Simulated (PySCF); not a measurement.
Molecule: C2O2H4, in a box.

```
C O H
1.0
    11.00000    0.00000    0.00000
     0.00000   13.00000    0.00000
     0.00000    0.00000   11.00000
C O H
2 2 4
Direct
  0.50516 0.58580 0.49099
  0.50553 0.40843 0.52102
  0.51000 0.50074 0.57292
  0.49801 0.39205 0.41430
  0.42071 0.58442 0.43906
  0.50971 0.65437 0.54738
  0.58165 0.58331 0.42797
  0.50985 0.34887 0.59188
```

Base run:

- Program: PySCF 2.14.0
- Functional: SOGGA11
- Potentials or basis: def2-svp (all-electron)
- k mesh: 1 × 1 × 1
- Occupations: fixed
- Spin: no spin polarisation

Its results: gap between the frontier levels 5.37 eV.

After a change of settings the same cell gave: gap between the frontier levels 5.57 eV. Which change was it?
A. functional from SOGGA11 to r2SCAN50; dispersion from none to D3(BJ)
B. functional from SOGGA11 to rSCAN; dispersion from none to D3(BJ)
C. functional from SOGGA11 to WC

C.

Caveats: this is a molecule in a periodic box at the Γ point, so its band gap is the HOMO-LUMO gap; the basis of atomic orbitals isn't converged, which shifts pressures, moduli and gaps.

Runs at the PBE level aren't shown here.

Run times: 4 timed runs behind this (inputs of 8 atoms) needed 14 to 16 s of wall time each, on 2 threads of Intel Xeon at 2.7 GHz. The hosts were shared with other jobs.
